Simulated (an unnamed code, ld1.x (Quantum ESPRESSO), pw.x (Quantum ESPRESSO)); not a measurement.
# iridium: does the TM potential hold in the solid?

ld1.x (Quantum ESPRESSO) 7.5 input, shortened:

```
&input
   title='Ir', zed=77., rel=1, dft='PBE', iswitch=3,
   config='[Xe] 4f14 5d6 5f-2 6s0 6p0'
 /
 &inputp
   pseudotype=2, tm=.true., lloc=-2, rcloc=2.25,
   nlcc=.true., new_core_ps=.true., rcore=0.95
 /
4
6S  1  0   0.00   0.00  1.65  1.65  0.0
6P  2  1   0.00   0.00  2.30  2.30  0.0
5D  3  2   6.00   0.00  1.40  1.40  0.0
5F  4  3  -2.00  -0.15  2.20  2.20  0.0
 &test
   configts(1)='5d6 6s0 6p0'
 /
```

Crystal test: sc Ir in pw.x 7.5, no spin, 13³ k-points, Fermi–Dirac smearing 0.01 Ry, cutoffs 85/340 Ry. The lattice is a test structure that the element need not adopt, and mesh and smearing are coarse.

pw.x input:

```
&control
  calculation='scf', prefix='x', pseudo_dir='./', outdir='./tmp', tstress=.true., disk_io='none'
/
&system
  ibrav=0, nat=1, ntyp=1, ecutwfc=85, ecutrho=340, nbnd=12,
  occupations='smearing', smearing='fd', degauss=0.01
/
&electrons
  conv_thr=1e-09, mixing_beta=0.4, electron_maxstep=70
/
ATOMIC_SPECIES
Ir 1.0 Ir.UPF
CELL_PARAMETERS angstrom
  2.56890979 0.00000000 0.00000000
  0.00000000 2.56890979 0.00000000
  0.00000000 0.00000000 2.56890979
ATOMIC_POSITIONS crystal
Ir 0.0000 0.0000 0.0000
K_POINTS automatic
13 13 13 0 0 0
```

```bash
pw.x < Ir.scf.in > Ir.scf.out
```

How does the run end?

It converges; the pressure is -6.07 GPa against 1.24 GPa from all-electron LAPW. This is a poor potential for the solid. The logarithmic derivative shows an extra or strongly shifted pseudo pole above the reference energy (p near 0.24 Ry). The log shows:

```
     scf convergence threshold =      1.0E-09
     Exchange-correlation= PBE
     number of k points=    84  Fermi-Dirac smearing, width (Ry)=  0.0100
     iteration #  1     ecut=    85.00 Ry     beta= 0.40
     total energy              =     -96.01348916 Ry
     estimated scf accuracy    <       4.38382702 Ry
     iteration #  2     ecut=    85.00 Ry     beta= 0.40
     total energy              =     -96.34982228 Ry
     estimated scf accuracy    <       0.20801283 Ry
     iteration #  3     ecut=    85.00 Ry     beta= 0.40
     total energy              =     -96.40451850 Ry
     estimated scf accuracy    <       0.00377192 Ry
     iteration #  4     ecut=    85.00 Ry     beta= 0.40
     total energy              =     -96.40806006 Ry
     estimated scf accuracy    <       0.00118978 Ry
     [... 2 iterations left out ...]
     iteration #  7     ecut=    85.00 Ry     beta= 0.40
     total energy              =     -96.40833066 Ry
     estimated scf accuracy    <       0.00000013 Ry
     iteration #  8     ecut=    85.00 Ry     beta= 0.40
     total energy              =     -96.40833072 Ry
     estimated scf accuracy    <       0.00000002 Ry
     iteration #  9     ecut=    85.00 Ry     beta= 0.40
     total energy              =     -96.40833072 Ry
     estimated scf accuracy    <       0.00000001 Ry
     iteration # 10     ecut=    85.00 Ry     beta= 0.40
     the Fermi energy is    15.0484 ev
!    total energy              =     -96.40833072 Ry
     estimated scf accuracy    <          5.4E-12 Ry
     smearing contrib. (-TS)   =      -0.00717457 Ry
     The total energy is F=E-TS. E is the sum of the following terms:
     one-electron contribution =      13.85130934 Ry
     hartree contribution      =       3.30015699 Ry
     xc contribution           =     -66.21110549 Ry
     ewald contribution        =     -47.34151700 Ry
     convergence has been achieved in  10 iterations
          total   stress  (Ry/bohr**3)                   (kbar)     P=      -60.69
     Message from routine punch:
     Nothing written, as per user request (disk_io='none')
```

Time and hardware: one of the runs behind this took 1.9 s on one thread of Arm Neoverse V1. The host was shared with other jobs, which can slow a run.
